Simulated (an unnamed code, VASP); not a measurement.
## GaN in VASP and in the unnamed code

The input POSCAR:

```
GaN
1.0
    3.2384901340      0.0000000000      0.0000000000
   -1.6192450670      2.8046147259      0.0000000000
    0.0000000000      0.0000000000     21.5600000000
Ga N
1 1
Direct
    0.0000000000      0.0000000000      0.6539774505
    0.3333333333      0.6666666667      0.6544660451
```

File INCAR.step1:

```
SYSTEM = GaN
PREC = Accurate
ENCUT = 520
ISMEAR = 0
SIGMA = 0.04
LREAL = .False.
LASPH = .True.
NELM = 100
LDIPOL = .True.
IDIPOL = 3
DIPOL = 0.5 0.5 0.654
NBANDS = 16
GGA = PE
ALGO = Normal
EDIFF = 1E-4
LWAVE = .True.
LCHARG = .False.
```

INCAR.step2

```
SYSTEM = GaN
PREC = Accurate
ENCUT = 520
EDIFF = 1E-7
ISMEAR = 0
SIGMA = 0.04
LREAL = .False.
LASPH = .True.
NELM = 100
ALGO = Normal
ISIF = 2
LWAVE = .False.
LCHARG = .False.
LDIPOL = .True.
IDIPOL = 3
DIPOL = 0.5 0.5 0.654
METAGGA = R2SCAN
LMIXTAU = .True.
LUSE_VDW = .True.
IVDW_NL = 2
BPARAM = 11.95
CPARAM = 0.0093
NBANDS = 16
ISTART = 1
```

The input KPOINTS:

```
regular mesh
0
Gamma
  12 12 1
  0 0 0
```

Input for the unnamed code:

```yaml
crystal:
  lattice:
    - [3.238490134, 0.0, 0.0]
    - [-1.619245067, 2.8046147259, 0.0]
    - [0.0, 0.0, 21.56]
  atoms:
    - { symbol: Ga, position: [0.0, 0.0, 0.6539774505] }
    - { symbol: "N", position: [0.3333333333, 0.6666666667, 0.6544660451] }
basis:
  ecutwfc: 500
kpoints:
  mp_grid: { grid: [12, 12, 1] }
hamiltonian:
  xc: r2scan
  dispersion: rvv10
  pseudopotentials: { kind: paw, paw: { folder: soft_1 } }
scf:
  occupations: { method: gaussian, width: 0.04 }
  n_extra_bands: 6
  max_iter: 160
output:
  forces: true
  eigenvalues: true
efield:
  axis: 3
  dipole_correction: true
```

Alike in both runs: task single point; functional r2SCAN; dispersion rVV10; k mesh 12 × 12 × 1; occupations gaussian, width 0.04 eV; no spin polarisation.

|  | VASP | unnamed code |
| --- | --- | --- |
| version | VASP 6.6.1 | unnamed code |
| potentials or method | VASP PAW PBE potentials, release 64 (Ga_d, N) | scalar-relativistic, plane waves, PAW |
| plane-wave cutoff (eV) | 520 | 500 |
| valence electrons in the cell | 18 | 18 |

```csv
,VASP,unnamed code,unnamed code less VASP
gap on the k mesh at the Fermi level (eV),2.40,2.40,+0.006
least direct gap on the mesh (eV),2.69,2.71,+0.016
rms of the force components (eV/Å),0.017,0.027,+0.0098
```

Atom by atom the forces differ by 0.010 eV/Å (rms over components).

Caveats: the PAW data sets were made with another functional, which shifts forces and pressure a little (VASP). r2SCAN opens gaps a little over a GGA but as a rule still falls short of measured ones.

Run times:

|  | VASP | unnamed code |
| --- | --- | --- |
| wall time | not given | 16 s |
| run on | 1 core | 2 threads |
| processor | Intel Xeon Platinum 8259CL (Skylake/Cascade Lake) | Intel Xeon Platinum 8375C (Ice Lake) |
| launch command | `mpirun -np 1 vasp_std > vasp.out` | `dft run input.yaml --threads 2 --pin off --max-ram 5120MiB --backend cpu --events-out ev --progress --plain --runs-dir out` |

Each run was timed once on a host shared with other jobs, which can slow it. A time includes anything else that the run computed. The unnamed code was a development build. These times show the scale of the cost.
